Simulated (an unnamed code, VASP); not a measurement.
# Cross-check of Ga14N13 (Ga_N) between VASP and the unnamed code

One calculation is typed for both programs; each brings its own data sets. How far apart do they land? The cell is taken from a series of runs on this material, whose earlier steps may have relaxed, scaled, displaced or heated it; both programs get it as it stands.

Calculated with the unnamed code; plane waves, with VASP 6.6.1 beside it; r2SCAN.

### 1. The starting structure

The cell holds 54 atoms: 28 Ga and 26 N. Cell: a = 9.542 Å, b = 9.542 Å, c = 9.542 Å, α = 60.0°, β = 60.0°, γ = 60.0°. It derives from GaN (GaN (F-43m)). Nearest the centre at fractional (0.417, 0.417, 0.417): Ga15 at 0.00 Å, Ga18 at 2.30 Å, Ga24 at 2.31 Å, Ga16 at 2.31 Å, Ga14 at 2.33 Å, N50 at 3.22 Å, N44 at 3.22 Å, N42 at 3.22 Å.

As a file:

```
Ga N
1.0
     0.00000    6.74729    6.74729
     6.74729    0.00000    6.74729
     6.74729    6.74729    0.00000
Ga N
28 26
Direct
  0.99964 0.99950 0.99971
  0.00099 0.00073 0.33256
  0.99951 0.99937 0.66799
  0.00094 0.33229 0.00106
  0.00046 0.33239 0.33265
  0.99799 0.33110 0.66869
  0.99952 0.66776 0.99960
  0.99805 0.66847 0.33133
  0.99804 0.66838 0.66862
  0.33247 0.00071 0.00110
  0.33253 0.00034 0.33266
  0.33127 0.99781 0.66872
  0.33253 0.33238 0.00061
  0.31725 0.31700 0.31723
  0.41659 0.41628 0.41702
  0.31740 0.31739 0.71294
  0.33125 0.66848 0.99811
  0.31771 0.71238 0.31773
  0.33125 0.66807 0.66837
  0.66788 0.99937 0.99961
  0.66864 0.99783 0.33132
  0.66853 0.99791 0.66863
  0.66861 0.33110 0.99804
  0.71269 0.31743 0.31747
  0.66819 0.33110 0.66829
  0.66853 0.66842 0.99808
  0.66827 0.66807 0.33134
  0.66653 0.66635 0.66660
  0.08337 0.08318 0.08344
  0.08341 0.08325 0.41680
  0.08326 0.08310 0.75011
  0.08340 0.41655 0.08351
  0.07797 0.41778 0.41798
  0.07729 0.41770 0.75348
  0.08324 0.74991 0.08333
  0.07744 0.75315 0.41793
  0.08316 0.74982 0.75006
  0.41668 0.08322 0.08354
  0.41796 0.07771 0.41804
  0.41784 0.07721 0.75346
  0.41794 0.41780 0.07798
  0.41754 0.41743 0.75303
  0.41787 0.75313 0.07750
  0.41761 0.75281 0.41770
  0.41693 0.74944 0.74977
  0.75006 0.08309 0.08330
  0.75334 0.07722 0.41794
  0.74997 0.08303 0.75006
  0.75334 0.41774 0.07737
  0.75286 0.41742 0.41761
  0.74961 0.41675 0.74966
  0.74996 0.74981 0.08325
  0.74970 0.74945 0.41698
  0.74973 0.74959 0.74979
```

### 2. VASP: single point, r2SCAN

With cell and atoms fixed, the geometry can't cause a difference; cores, projectors, grids and the points listed under the comparison can.

Lines of VASP's logs that name or quote its potential files are left out.

INCAR reads:

```
SYSTEM = Ga14N13
PREC = Accurate
ENCUT = 580
EDIFF = 1E-06
NELM = 120
ISMEAR = -1
SIGMA = 0.01
LREAL = Auto
ALGO = Normal
METAGGA = R2SCAN
LASPH = .TRUE.
NBANDS = 288
LORBIT = 11
LWAVE = .FALSE.
LCHARG = .FALSE.
ISIF = 2
ISYM = 0
GGA_COMPAT = .FALSE.
LMIXTAU = .TRUE.
KPAR = 4
```

POSCAR reads:

```
Ga14N13
1.0
    0.0000000000      6.7472908298      6.7472908298
    6.7472908298      0.0000000000      6.7472908298
    6.7472908298      6.7472908298      0.0000000000
Ga N
28 26
Direct
    0.9996431086      0.9994962665      0.9997126221
    0.0009941374      0.0007346374      0.3325554835
    0.9995050059      0.9993682661      0.6679931193
    0.0009436936      0.3322870188      0.0010553415
    0.0004600864      0.3323923662      0.3326548297
    0.9979894499      0.3310996098      0.6686882515
    0.9995163372      0.6677568387      0.9996026970
    0.9980478873      0.6684728477      0.3313288528
    0.9980419937      0.6683816469      0.6686159286
    0.3324721744      0.0007062313      0.0010981123
    0.3325348854      0.0003398799      0.3326625309
    0.3312720314      0.9978057560      0.6687185391
    0.3325311126      0.3323826089      0.0006122115
    0.3172523767      0.3170001006      0.3172271812
    0.4165936449      0.4162845895      0.4170151915
    0.3173978216      0.3173919888      0.7129359074
    0.3312524653      0.6684799008      0.9981084143
    0.3177059702      0.7123816291      0.3177267710
    0.3312524276      0.6680655994      0.6683713753
    0.6678766301      0.9993652258      0.9996079059
    0.6686408452      0.9978255184      0.3313200493
    0.6685299886      0.9979111650      0.6686310351
    0.6686087230      0.3311034735      0.9980394777
    0.7126895512      0.3174344016      0.3174657993
    0.6681850461      0.3311049575      0.6682852396
    0.6685302067      0.6684154278      0.9980818331
    0.6682708751      0.6680706024      0.3313363529
    0.6665290258      0.6663451889      0.6665952925
    0.0833694779      0.0831824443      0.0834361297
    0.0834131510      0.0832483773      0.4168015468
    0.0832636722      0.0830989452      0.7501130417
    0.0833958612      0.4165488348      0.0835090703
    0.0779669363      0.4177761798      0.4179841109
    0.0772871126      0.4177015446      0.7534790070
    0.0832444294      0.7499109146      0.0833291086
    0.0774392996      0.7531498343      0.4179291254
    0.0831645972      0.7498172026      0.7500553801
    0.4166819173      0.0832246746      0.0835395752
    0.4179649338      0.0777090379      0.4180411587
    0.4178432696      0.0772054409      0.7534607875
    0.4179408132      0.4177984582      0.0779796598
    0.4175441707      0.4174276862      0.7530282096
    0.4178671969      0.7531343126      0.0775017561
    0.4176149425      0.7528069348      0.4176972309
    0.4169307377      0.7494393494      0.7497675989
    0.7500552317      0.0830942104      0.0832977683
    0.7533387485      0.0772199665      0.4179424620
    0.7499680572      0.0830276660      0.7500592026
    0.7533445022      0.4177376755      0.0773651054
    0.7528630140      0.4174248548      0.4176083449
    0.7496105847      0.4167454312      0.7496613094
    0.7499621652      0.7498088835      0.0832519863
    0.7496972779      0.7494545168      0.4169828040
    0.7497301836      0.7495902619      0.7497907289
```

KPOINTS reads:

```
Points of the shifted mesh
8
Reciprocal
 0.2500000000  0.2500000000  0.2500000000 1
 0.2500000000  0.2500000000  0.7500000000 1
 0.2500000000  0.7500000000  0.2500000000 1
 0.2500000000  0.7500000000  0.7500000000 1
 0.7500000000  0.2500000000  0.2500000000 1
 0.7500000000  0.2500000000  0.7500000000 1
 0.7500000000  0.7500000000  0.2500000000 1
 0.7500000000  0.7500000000  0.7500000000 1
```

The projector-augmented-wave data sets are Ga_d and N (PBE family, release 64).

Launch:

```console
mpirun -np 8 vasp_std
```

Numbers of over 12 decimals in the logs are rounded to 6 here.

The program printed:

```text
[banner, memory and clock lines left out]
running    8 mpi-ranks, on    1 nodes
[...]
|                                                                             |
|           W    W    AA    RRRRR   N    N  II  N    N   GGGG   !!!           |
|           W    W   A  A   R    R  NN   N  II  NN   N  G    G  !!!           |
|           W    W  A    A  R    R  N N  N  II  N N  N  G       !!!           |
|           W WW W  AAAAAA  RRRRR   N  N N  II  N  N N  G  GGG   !            |
|           WW  WW  A    A  R   R   N   NN  II  N   NN  G    G                |
|           W    W  A    A  R    R  N    N  II  N    N   GGGG   !!!           |
|                                                                             |
|     For optimal performance we recommend to set                             |
|       NCORE = 2 up to number-of-cores-per-socket                            |
|     NCORE specifies how many cores store one orbital (NPAR=cpu/NCORE).      |
|     This setting can greatly improve the performance of VASP for DFT.       |
[...]
|               ----> ADVICE to this user running VASP <----                  |
|                                                                             |
|     You enforced a specific xc type in the INCAR file but a different       |
|     [... a line on the potential file left out ...]
|     I HOPE YOU KNOW WHAT YOU ARE DOING!                                     |
|                                                                             |

 LDA part: xc-table for (None), standard interpolation
 POSCAR, INCAR and KPOINTS ok, starting setup
[...]
entering main loop
       N       E                     dE             d eps       ncg     rms          rms(c)
DAV:   1     0.983447887212E+04    0.98345E+04   -0.18998E+05  4688   0.356E+03
DAV:   2     0.198881969151E+04   -0.78457E+04   -0.74718E+04  4608   0.103E+03
DAV:   3    -0.317474034387E+03   -0.23063E+04   -0.21733E+04  5392   0.355E+02
DAV:   4    -0.668545594453E+03   -0.35107E+03   -0.33932E+03  4976   0.136E+02
[...]
DAV:  22    -0.584876957159E+03   -0.22751E-05   -0.19017E-05  5152   0.262E-02    0.283E-03
DAV:  23    -0.584876955559E+03    0.16008E-05   -0.44071E-06  4088   0.172E-02    0.158E-03
DAV:  24    -0.584876955442E+03    0.11671E-06   -0.14531E-06  2952   0.101E-02
   1 F= -.58487696E+03 E0= -.58486745E+03  d E =-.190053E-01
```

OUTCAR, selected parts (step 2):

```text
  Total       28.2626470     28.1651098     28.2421960      0.2475220      0.1892995      0.1888715
  in kB       73.7063884     73.4520204     73.6530539      0.6455146      0.4936756      0.4925595
  external PRESSURE =      73.6038209 kB  Pullay stress =       0.0000000 kB

 POSITION                                       TOTAL-FORCE (eV/Angst)
 -----------------------------------------------------------------------------------
     13.48924     13.49023     13.48877         0.060727      0.060059      0.062049
      2.24881      2.25056      0.01166         0.023354      0.015771     -0.512515
     11.25017     11.25109     13.48698        -0.081978     -0.079170      0.111743
      2.24916      0.01349      2.24840         0.019945     -0.518150      0.019113
      4.48727      2.24762      2.24585         0.637594      0.029019      0.030943
      6.74586     11.24556      8.96775        -0.079635     -0.054389      0.642549
     11.25016     13.48864     11.24958        -0.081850      0.110932     -0.083000
      6.74595      8.96969     11.24450        -0.082755      0.640557     -0.058918
      9.02111     11.24543     11.24384        -0.601471      0.038528      0.033181
      0.01217      2.25070      2.24805        -0.512678      0.014772      0.024295
      2.24686      4.48828      2.24600         0.029123      0.642765      0.030420
     11.24452      6.74723      8.96767        -0.054277     -0.082347      0.644432
      2.24681      2.24781      4.48637         0.027143      0.028086      0.640745
      4.27932      4.28102      4.27949         1.519794      1.534154      1.519807
[...]
-----------------------------------------------------------------------------------
    total drift:                                0.038239      0.047899      0.034245

  FREE ENERGIE OF THE ION-ELECTRON SYSTEM (eV)
  ---------------------------------------------------
  free  energy   TOTEN  =      -584.8769554419 eV

  energy  without entropy=     -584.8579501457  energy(sigma->0) =     -584.86745279

[... 2 further parts left out ...]
```

The run ends at a pressure of 7.36 GPa, with forces up to 2.6 eV/Å.

### 3. The unnamed code: single point, r2SCAN

The unnamed code runs on its PAW soft_1 files.

The same cell, functional, mesh and smearing now go to the unnamed code.

input.yaml reads:

```yaml
crystal:
  checkpoint: "../qp2.relax.run"
  host: checkpoint
basis:
  ecutwfc: 500
  xc_grid: 2
hamiltonian:
  xc: r2scan
  pseudopotentials: { kind: paw, paw: { folder: soft_1 } }
kpoints:
  mp_grid: { grid: [2, 2, 2], shift: [0.5, 0.5, 0.5] }
scf:
  occupations: { method: fermi_dirac, width: 0.01 }
  max_iter: 60
output:
  forces: true
  eigenvalues: true
  charged_corrections: { defect_position: [0.416667, 0.416667, 0.416667] }
checkpoint:
  read: "../qp2.relax.run"
  write: "../qp2.point_neutral.run"
  compress: false
  write_wavefunctions: false
  write_every: 100000
```

Launch:

```console
dft run input.yaml --threads 4 --pin off --max-ram 15073MiB --backend cpu --events-out ev --progress --plain --runs-dir out
```

The program printed:

```text
checkpoint.read: the saved state was converged at a total charge of 2 e, and this run's is 0 e: a saved density that it takes is scaled to its electron count
crystal.checkpoint: the structure is that of <dir>, a `relax` run, at its step 6: its result, under r2scan at a charge of 2 e; 54 atoms read, 0 with a starting moment; this deck's charge is 0 e; crystal.structure_sha256 for this input is
Engine: dft, aarch64-unknown-linux-gnu
Pseudopotentials: kind: paw
Pseudopotential: Ga, paw, valence charge 13, recommended cutoff 500 eV (meta_gga), soft_1/Ga.paw
Pseudopotential: N, paw, valence charge 5, recommended cutoff 500 eV (meta_gga), soft_1/N.paw
Functional definition: r2SCAN
  parameter k0 = 0.174
  parameter k1 = 0.065
  parameter a1 = 4.9479
  exchange = r2scan_x(k0 = k0, k1 = k1, a1 = a1)
  correlation = r2scan_c
Crystal: 54 atoms, lattice volume = 614.353 Å³
Basis set: ecut = 500 eV, 15593 PW (Γ), exchange–correlation on 144×144×144 points (8 copies of the dense FFT grid, shifted against one another)
Bands: 301, of which v1, the nominal top of the filled ones, is band 247 counted from 1 (246 counted from 0)
Symmetry: 1 space group operations
Space group: P1 (ITA 1), of the structure as read, at distance tolerance 8.5e-5 Å
k-points: 4 of 8 (time reversal used)
Non-local potential: Ga, projectors of the file, l = 0: 2, l = 1: 2, l = 2: 3, l = 3: 1
Non-local potential: N, projectors of the file, l = 0: 2, l = 1: 2, l = 2: 1
PAW form: soft (Blöchl's): semilocal exchange-correlation on the pseudo side does not see the compensation charge
PAW frozen core: Ga, regenerated for the run's functional (the file was generated under x = pbe(κ = 0.804, μ = 0.219515), c = pbe(β = 0.066725))
PAW frozen core: N, regenerated for the run's functional (the file was generated under x = pbe(κ = 0.804, μ = 0.219515), c = pbe(β = 0.066725))
PAW one-centre angular grid: Ga, 590 points (default); XC on 160 Gauss nodes
PAW one-centre angular grid: N, 302 points (default); XC on 160 Gauss nodes
Initial density: read from a saved state, or passed on in memory by an earlier SCF of this step, an earlier step, the calling program or the single point that the run made first
Initial wavefunctions: pseudopotential atomic-orbital guess
Functional: x = r2scan, c = r2scan; τ floored in thin density (d = 2e-4 eV/Å³)
iter 1 solved again at ethr=9.77e-4 eV; its pass at ethr=3.10e-3 eV (dr2=4.83e0 eV) is discarded
SCF iter   1: F=—  HF=-116160.512373 eV  |F-HF|=—  |Δ(HF+E_count)|=         —  Δρ=2.19e-2  dr2=4.82e0  dr2_τ=2.06e-2  ethr=9.77e-4  ⟨swp⟩=2.2  Hψ=5591  notcnv=0
preconditioner: auto → Resta (q_TF=auto, 2.631 Å⁻¹)  ε∞=4.8  [insulator: Δε(μ)=0.095 eV  Ē_g=17.086 eV  σ=0.010 eV  W_gap=0.64  n_scr=168 (ndim 8)  ℏωp=33.3 eV  f_vac=0.001  D(μ)=33.28/eV (n_scr^D=330)  ε∞_Penn≈4.8]
SCF iter   2: F=—  HF=-116159.338138 eV  |F-HF|=—  |Δ(HF+E_count)|=    1.17e0  Δρ=9.47e-3  dr2=1.30e0  dr2_τ=2.40e-2  ethr=9.76e-4  ⟨swp⟩=4.5  Hψ=2375  notcnv=0
SCF iter   3: F=—  HF=-116159.159235 eV  |F-HF|=—  |Δ(HF+E_count)|=   1.79e-1  Δρ=7.69e-3  dr2=7.54e-1  dr2_τ=3.18e-2  ethr=2.63e-4  ⟨swp⟩=3.2  Hψ=2320  notcnv=0  defer=192
SCF iter   4: F=—  HF=-116159.042528 eV  |F-HF|=—  |Δ(HF+E_count)|=   1.17e-1  Δρ=2.91e-3  dr2=9.43e-2  dr2_τ=8.53e-4  ethr=1.53e-4  ⟨swp⟩=2.2  Hψ=1432  notcnv=0  defer=132
automatic band count: iteration 4 solves 286 bands in place of 301: the levels show a gap, and the empty bands left out lie too high to hold charge; the band table lists the bands solved (type scf.n_extra_bands for more)
SCF iter   5: F=—  HF=-116159.055204 eV  |F-HF|=—  |Δ(HF+E_count)|=   1.27e-2  Δρ=3.86e-3  dr2=1.89e-1  dr2_τ=1.41e-3  ethr=1.91e-5  ⟨swp⟩=5.0  Hψ=2811  notcnv=0  defer=192
automatic band count: iteration 5 solves 301 bands in place of 286: the levels no longer show a gap clear of their residuals, so the SCF keeps every band
SCF iter   6: F=—  HF=-116159.049611 eV  |F-HF|=—  |Δ(HF+E_count)|=   5.59e-3  Δρ=1.60e-3  dr2=2.49e-2  dr2_τ=6.59e-4  ethr=1.91e-5  ⟨swp⟩=2.0  Hψ=1420  notcnv=0  defer=192
SCF iter   7: F=—  HF=-116159.048505 eV  |F-HF|=—  |Δ(HF+E_count)|=   1.11e-3  Δρ=9.70e-4  dr2=1.05e-2  dr2_τ=1.64e-4  ethr=5.04e-6  ⟨swp⟩=2.0  Hψ=1044  notcnv=0  defer=192
SCF iter   8: F=—  HF=-116159.047879 eV  |F-HF|=—  |Δ(HF+E_count)|=   6.26e-4  Δρ=2.01e-4  dr2=2.64e-4  dr2_τ=1.96e-5  ethr=2.13e-6  ⟨swp⟩=2.0  Hψ=1021  notcnv=0  defer=192
SCF iter   9: F=—  HF=-116159.047938 eV  |F-HF|=—  |Δ(HF+E_count)|=   5.83e-5  Δρ=1.85e-4  dr2=4.37e-4  dr2_τ=6.70e-6  ethr=5.35e-8  ⟨swp⟩=2.0  Hψ=1373  notcnv=0  defer=192
SCF iter  10: F=—  HF=-116159.047952 eV  |F-HF|=—  |Δ(HF+E_count)|=   1.44e-5  Δρ=1.09e-4  dr2=1.41e-4  dr2_τ=3.68e-6  ethr=5.35e-8  ⟨swp⟩=2.0  Hψ=1027  notcnv=0  defer=192
[...]
k-point 1: bands = [... 243 lower, 9.0924, 9.2369, 11.5312, 12.1131, 12.1168, 13.3140, 13.6587, 13.9789, ... 50 higher]
  k-point 2: bands = [... 243 lower, 9.0923, 9.2369, 11.5320, 12.1131, 12.1157, 13.3138, 13.6593, 13.9794, ... 50 higher]
  k-point 3: bands = [... 243 lower, 9.0925, 9.2367, 11.5314, 12.1132, 12.1165, 13.3141, 13.6588, 13.9790, ... 50 higher]
```

It took 2 min on 4 threads of Arm Neoverse V1, shared host; peak memory 4.5 GiB.

### 4. Differences

Known differences besides the potentials themselves: VASP keeps PBE cores, the unnamed code makes them for the functional; the cutoff is 500 eV in the unnamed code and 580 eV in VASP (PREC = Accurate, projectors in real space). Total energies have different zeros and are not compared.

Forces on 7 of the 54 atoms, those with the largest forces and the largest differences (eV/Å; atoms numbered as in POSCAR):

```
atom        unnamed x, y, z           VASP x, y, z
Ga14    1.496, 1.511, 1.496    1.520, 1.534, 1.520
Ga16  -1.103, -1.104, 1.283  -1.133, -1.135, 1.308
Ga18  -1.098, 1.286, -1.103  -1.128, 1.312, -1.133
Ga24  1.278, -1.101, -1.104  1.304, -1.131, -1.134
 N33  0.029, -0.778, -0.777  0.054, -0.776, -0.775
 N39  -0.781, 0.024, -0.780  -0.778, 0.049, -0.777
 N41  -0.777, -0.780, 0.026  -0.775, -0.777, 0.051
```

The forces differ by 11 meV/Å r.m.s., which is 2.2 % of the r.m.s. force of 0.480 eV/Å (both taken over all components).

### 5. Summary of results

```
r.m.s. force difference (single point, r2SCAN) : 2.2 % of the r.m.s. force
```

The r.m.s. force difference is 2.2 % of the r.m.s. force (single point, r2SCAN), within the 3 % picked in this series as the mark of a large difference. Such differences can come from data sets, numerical settings and the points named under the comparisons, not from the functional's error against experiment.

[Lines on the potential files, build, host, timing and source positions are cut from VASP's logs without a mark.]

[Logs are printed without paths, hosts, clocks, repeated set-up lines and the standing remarks that a program may print on its own settings, such as how far it seeks lower states.]

[Hosts, paths, dates, database ids (printed as entryN), source tags and the programs' standing remarks are cut or masked in the printed files.]

[VASP runs that did not converge can be left out without a line of their own.]
